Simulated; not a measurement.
Input deck for the program, then the block of the output on the nuclei.

The cell is a COD entry, relaxed with PBE at fixed cell and then changed (z stretched by 2 %, ions relaxed).

```yaml
crystal:
  lattice:
    - [5.782, 0.0, 0.0]
    - [0.0, 3.481, 0.0]
    - [0.0, 0.0, 6.38418]
  atoms:
    - { symbol: Ge, position: [0.8170806302, 0.75, 0.5754224578] }
    - { symbol: Ge, position: [0.1829193698, 0.25, 0.4245775422] }
    - { symbol: Ge, position: [0.6829193698, 0.25, 0.0754224578] }
    - { symbol: Ge, position: [0.3170806302, 0.75, 0.9245775422] }
    - { symbol: Pd, position: [0.993489041, 0.75, 0.1885632401] }
    - { symbol: Pd, position: [0.006510959, 0.25, 0.8114367599] }
    - { symbol: Pd, position: [0.506510959, 0.25, 0.6885632401] }
    - { symbol: Pd, position: [0.493489041, 0.75, 0.3114367599] }
kpoints:
  mp_grid: { grid: [8, 13, 8] }
scf:
  occupations: { method: fermi_dirac, width: 0.05 }
hamiltonian:
  xc: pbe
  pseudopotentials: { kind: paw }
output:
  forces: true
  stress: true
  populations: true
  efg:
    quadrupole_moments_barn: { Ge: -0.196, Pd: 0.66 }
    contact_densities: true
  write_density: true
  write_potential: true
  elf: true
  volumetric_format: npy
relax:
  f_tol: 0.02
  max_steps: 60
```

```sh
dft run input.yaml --threads 1 --pin off --max-ram 3072MiB --backend cpu --events-out ev --progress --plain --runs-dir out
```

The run relaxes the ions first, and the block belongs to the relaxed positions.

Of the output, the block on the nuclei alone is shown; the set-up, the SCF iterations, energies, forces and stress are cut. One atom of each set with nearly equal values is shown.

```
--- PAW observables at the nuclei: V_zz in 10²¹ V/m², potentials from the cell's mean, atoms counted from 1 ---
  atom   1  Ge V_zz =    -6.271337   η = 0.1515   by run symmetry: allowed   C_q = +29.7215 MHz
            electrostatic potential = -4329.266995 V   contact ρ = 210259.911219 e/Å³
  atom   5  Pd V_zz =    +1.974049   η = 0.1732   by run symmetry: allowed   C_q = +31.5033 MHz
            electrostatic potential = -7251.145036 V   contact ρ = 865650.768143 e/Å³
```

The relaxation (2 steps) took 3.1 min of wall time (3 min of CPU time) and 1.6 GiB at its peak, on 1 thread of Intel Xeon Platinum 8488C (Sapphire Rapids) (x86_64; 16 cores open to the job, memory cap 3.0 GiB, no GPU), a shared host with a load of 0.4 a core.

With no gap above 0.1 eV, as in a metal, the gradients can converge slowly in k. Without spin–orbit coupling (the program notes it for Pd) the gradients can shift by some per cent, and by up to a factor of two, as the program warns. With these PAW files V_zz is typically within 2 to 3 % of all-electron values, but misses above 10 % occur on Pd.
